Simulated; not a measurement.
## CaBeBC: start and end of a relaxation

Recipe of this trial structure of CaBeBC: close-packed metal layers stacked AB, with sites between them filled layer by layer (P3m1, No. 156) (elements of the layers in order: Be Ca). The dimensions are guesses.

start.cif

```cif
data_structure
_symmetry_space_group_name_H-M 'P3m1'
_symmetry_Int_Tables_number 156
_cell_length_a 3.3300
_cell_length_b 3.3300
_cell_length_c 4.6663
_cell_angle_alpha 90.000
_cell_angle_beta 90.000
_cell_angle_gamma 120.000
_cell_volume 44.81
loop_
_atom_site_label
_atom_site_type_symbol
_atom_site_symmetry_multiplicity
_atom_site_Wyckoff_symbol
_atom_site_fract_x
_atom_site_fract_y
_atom_site_fract_z
_atom_site_occupancy
Ca1 Ca 1 b 0.33333 0.66667 0.52363 1
Be1 Be 1 a 0.00000 0.00000 0.00000 1
B1 B 1 c 0.66667 0.33333 0.11738 1
C1 C 1 c 0.66667 0.33333 0.88262 1
```

All numbers below come from an electronic-structure code, DFT PBE, scalar-relativistic, plane waves, PAW. Cutoff 420 eV, Gaussian smearing, Γ-centred meshes. Cell and atoms relax first on a coarse mesh and then on a finer one. In between, the cell is made exact in the group found at 0.06 Å. In metals the finer mesh still leaves noise of several meV/atom or more. The steps can't lower the symmetry of their start. No spin polarisation in the relaxation; trial moments died out in a coarse test.

end.cif

```cif
data_structure
_symmetry_space_group_name_H-M 'P3m1'
_symmetry_Int_Tables_number 156
_cell_length_a 3.3087
_cell_length_b 3.3087
_cell_length_c 5.1304
_cell_angle_alpha 90.000
_cell_angle_beta 90.000
_cell_angle_gamma 120.000
_cell_volume 48.64
loop_
_atom_site_label
_atom_site_type_symbol
_atom_site_symmetry_multiplicity
_atom_site_Wyckoff_symbol
_atom_site_fract_x
_atom_site_fract_y
_atom_site_fract_z
_atom_site_occupancy
Ca1 Ca 1 b 0.33333 0.66667 0.52855 1
Be1 Be 1 a 0.00000 0.00000 0.97873 1
B1 B 1 c 0.66667 0.33333 0.14802 1
C1 C 1 c 0.66667 0.33333 0.86833 1
```

The symmetry stays P3m1 (No. 156). The volume per atom grows by 8.5 %, from 11.2 to 12.2 Å³. The shortest distance goes from 1.10 Å (B–C) to 1.43 Å (B–C). The ratio c/a of the conventional cell changes by a factor of 1.11. The energy falls by about 1.0 eV/atom (the start's value is from the coarse mesh).

```json
{
  "Volume per atom": "12.16 Å³",
  "Density": "2.45 g/cm³",
  "Formation energy": "+0.01 eV/atom",
  "Gap on the 18×18×10 mesh of the 4-atom cell": "0 eV (a metal)"
}
```

The zero of energy is the elements' standard structures at the same level; no fitted shifts are applied. The formation energy is too near zero to say whether this cell lies below the elements.

The last run used Gaussian smearing of 0.10 eV. For metals, differences of a few meV/atom aren't resolved. An odd number of electrons in the primitive cell allows no gap without spin; a larger cell or a magnetic state could open one. The reference form of C is held partly by dispersion forces, which this level lacks. A structure relaxed within its symmetry needn't be a true minimum. In all, the 3 runs took 2.1 min on 1 thread of Arm Neoverse V2, on a shared host.
